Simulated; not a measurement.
Theory: DFT PBE, scalar-relativistic, plane waves, PAW. All cells share a 420 eV cutoff and Γ-centred k meshes spaced at most about 0.3 Å⁻¹ (about 0.25 or finer for metals, 2π included). No spin polarisation.

All energies are static (0 K, no zero-point motion).

Question: Order these relaxed structures of Al₂GaSb₃ by energy, lowest first, with the energy over the lowest of them.
A.

```
Al Ga Sb
1.0
     3.33278    1.92418    4.10511
    -3.33278    1.92418    4.10511
     0.00000   -3.84836    4.10511
Al Ga Sb
2 1 3
Direct
  0.48904 0.48904 0.48904
  0.82925 0.82925 0.82925
  0.05350 0.05350 0.05350
  0.48106 0.99090 0.48106
  0.48106 0.48106 0.99090
  0.99090 0.48106 0.48106
```

B.

```
Al Ga Sb
1.0
     4.38572    0.00000    0.00000
    -2.19286    3.79815    0.00000
     0.00000    0.00000   21.67206
Al Ga Sb
4 2 6
Cartesian
  0.0000 0.0000 3.6162
  0.0000 0.0000 18.0553
  2.1929 1.2660 0.0010
  2.1929 1.2660 7.2301
  0.0000 0.0000 10.8475
  2.1929 1.2660 14.4500
  0.0000 0.0000 6.3203
  0.0000 0.0000 13.5453
  0.0000 0.0000 20.7614
  2.1929 1.2660 2.7051
  2.1929 1.2660 9.9366
  2.1929 1.2660 17.1500
```

C.

```
Al Ga Sb
1.0
     6.92136    0.00000    0.00000
    -3.46068    5.99407    0.00000
     0.00000    0.00000    4.08985
Al Ga Sb
2 1 3
Direct
  0.66667 0.33333 0.00000
  0.33333 0.66667 0.00000
  0.00000 0.00000 0.00000
  0.50000 0.00000 0.50000
  0.00000 0.50000 0.50000
  0.50000 0.50000 0.50000
```

Answer: B (0 meV/atom), A (426 meV/atom), C (477 meV/atom). Forms: B P3m1; A R3m; C P6/mmm. Counting Sb atoms around Al and Ga (those within 1.25 times the shortest such distance or 1.15 times the sum of covalent radii, 1.27 where that leaves under three; a plus sign parts nearer from farther groups; the shortest distance is added where it exceeds 1.18 times the sum of covalent radii; a slash parts the counts of unlike sites): B has Al 4, Ga 4; A has Al 3/6, Ga 6+3 from 3.4 Å; C has Al 6, Ga 12 from 4.0 Å. All come from invented guesses. The lowest form computed isn't among them: it has Al and Ga ordered on zinc blende sites, space group P3m1 (No. 156), 30.1 Å³/atom and lies 8 meV/atom below the best shown.

These runs have no spin–orbit coupling, which can matter for Sb. Ga stands nearly free of neighbours here, and without spin polarisation the energy of such atoms comes out too high. Cells relaxed within their symmetry can be saddle points. Some candidate types were left out of the draw beforehand, so a known form may be missing.
